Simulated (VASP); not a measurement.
# ZnSe, electric field gradients: which settings are enough?

ZnSe, P4/nmm (no. 129), 4 atoms in the cell. PBE, electric field gradients; PAW potentials Se, Zn (PBE set). VASP 6.6.1.

Wanted: Vzz within 0.2 V/Å²; asymmetry within 0.03.

POSCAR:
```
ZnSe
1.0
    4.1077020000      0.0000000000      0.0000000000
    0.0000000000      4.1077020000      0.0000000000
    0.0000000000      0.0000000000      6.0703500000
Se Zn
2 2
Direct
    0.5000000000      0.0000000000      0.7537200000
    0.0000000000      0.5000000000      0.2462800000
    0.5000000000      0.5000000000      0.0000000000
    0.0000000000      0.0000000000      0.0000000000
```

The series start from ENCUT (eV): 450; k mesh: 9 × 9 × 7; EDIFF (eV): 1e-7; PREC: Accurate; ALGO: Normal. Each series keeps the choices made before it, and each single choice may use up half of a tolerance.

## ENCUT (eV)

| ENCUT (eV) | Vzz, largest deviation (V/Å²) | Asymmetry, largest deviation | SCF iterations | Time (s) |
|---|---|---|---|---|
| 300 | 0.03 | 0.000 | 15 | 9.9 |
| 350 | 0.04 | 0.000 | 15 | 17 |
| 450 | 0.01 | 0.000 | 15 | 20 |
| 500 | 0.01 | 0.000 | 15 | 25 |
| 550 | 0.00 | 0.000 | 15 | 26 |
| 700 (reference) | 0.00 | 0.000 | 15 | 43 |

## k mesh

| k mesh | Vzz, largest deviation (V/Å²) | Asymmetry, largest deviation | SCF iterations | Time (s) |
|---|---|---|---|---|
| 4 × 4 × 3 | 10.02 | 0.000 | 15 | 4.1 |
| 5 × 5 × 4 | 3.56 | 0.000 | 15 | 4.6 |
| 6 × 6 × 4 | 1.28 | 0.000 | 15 | 7.4 |
| 8 × 8 × 5 | 0.18 | 0.000 | 15 | 8.4 |
| 9 × 9 × 7 | 0.07 | 0.000 | 15 | 9.9 |
| 11 × 11 × 8 | 0.01 | 0.000 | 15 | 16 |
| 13 × 13 × 9 (reference) | 0.00 | 0.000 | 15 | 20 |

## EDIFF (eV)

| EDIFF (eV) | Vzz, largest deviation (V/Å²) | Asymmetry, largest deviation | SCF iterations | Time (s) |
|---|---|---|---|---|
| 0.0001 | 0.03 | 0.000 | 12 | 8.4 |
| 1e-5 | 0.02 | 0.000 | 12 | 8.0 |
| 1e-6 | 0.01 | 0.000 | 14 | 9.3 |
| 1e-7 | 0.00 | 0.000 | 15 | 9.9 |
| 1e-8 (reference) | 0.00 | 0.000 | 18 | 11 |

## PREC

| PREC | Vzz, largest deviation (V/Å²) | Asymmetry, largest deviation | SCF iterations | Time (s) |
|---|---|---|---|---|
| Accurate | 0.00 | 0.000 | 12 | 8.4 |
| Normal | 0.12 | 0.000 | 12 | 6.0 |

## ALGO

| ALGO | Vzz, largest deviation (V/Å²) | Asymmetry, largest deviation | SCF iterations | Time (s) |
|---|---|---|---|---|
| Normal | 0.00 | 0.000 | 12 | 8.4 |
| Fast | 0.16 | 0.000 | 12 | 8.4 |
| All | 0.09 | 0.000 | 13 | 8.9 |

## Question

The rows run from the loosest to the tightest (no order: PREC, ALGO). For each series: choose the loosest value from which every tighter one stays within half of the tolerance; where there is no order, keep the first row unless others stay within half of the tolerance and take at least 30 % less time, and then take the fastest.

## Answer

- ENCUT (eV): 300
- k mesh: 9 × 9 × 7
- EDIFF (eV): 0.0001
- PREC: Accurate
- ALGO: Normal

- ALGO: all of these runs have EDIFF = 0.0001, as chosen above, so part of the differences may be unfinished self-consistency or another electronic state.

## All choices together

| Input | Vzz, largest deviation (V/Å²) | Asymmetry, largest deviation |
|---|---|---|
| defaults, on a 8 × 8 × 5 mesh (naive) | 0.86 | 0.000 |
| chosen settings | 0.08 | 0.000 |
| reference settings throughout | 0.00 | 0.000 |

The tolerance is met.

Values of the reference run: Vzz: -6.481, -6.481, 4.806, 4.806 V/A^2; Asymmetry: 0, 0, 0, 0.

## The input

INCAR:
```
GGA      = PE             # functional
PREC     = Accurate       # precision mode
ENCUT    = 300            # plane-wave cutoff, eV
EDIFF    = 1E-4           # SCF threshold, eV
LREAL    = F              # projectors in reciprocal space
LASPH    = T              # aspherical terms in the spheres
ALGO     = Normal         # electronic algorithm
NELM     = 120            # most SCF steps
LWAVE    = F              # write WAVECAR
LCHARG   = F              # write CHGCAR
ISMEAR   = 0              # smearing method
SIGMA    = 0.02           # smearing width, eV
LEFG     = T            
QUAD_EFG = 0 150        
KPAR     = 4             
```

KPOINTS:
```
Automatic mesh
0
Gamma
  9 9 7
  0 0 0
```

Commands:
```
cat potpaw_PBE.64/Se/POTCAR potpaw_PBE.64/Zn/POTCAR > POTCAR
mpirun -np 4 vasp_std > vasp.out
```

Limits: this is another structure than the stable one of the compound; at EDIFF = 0.0001 ALGO = Fast ends 0.8 times the tolerance away, so this threshold isn't safe for every algorithm.

The chosen input took VASP 6.6.1 8.4 s on 4 cores (Intel Xeon Platinum 8488C (Sapphire Rapids)), a shared host.

## An input that fails: threshold far too loose

It runs to its end, but against the unchanged starting input it is off by 1.13 V/Å² in the Vzz, 0.000 in the asymmetry.

Changes against the starting input:
```
- EDIFF = 1e-07
+ EDIFF = 0.01
```
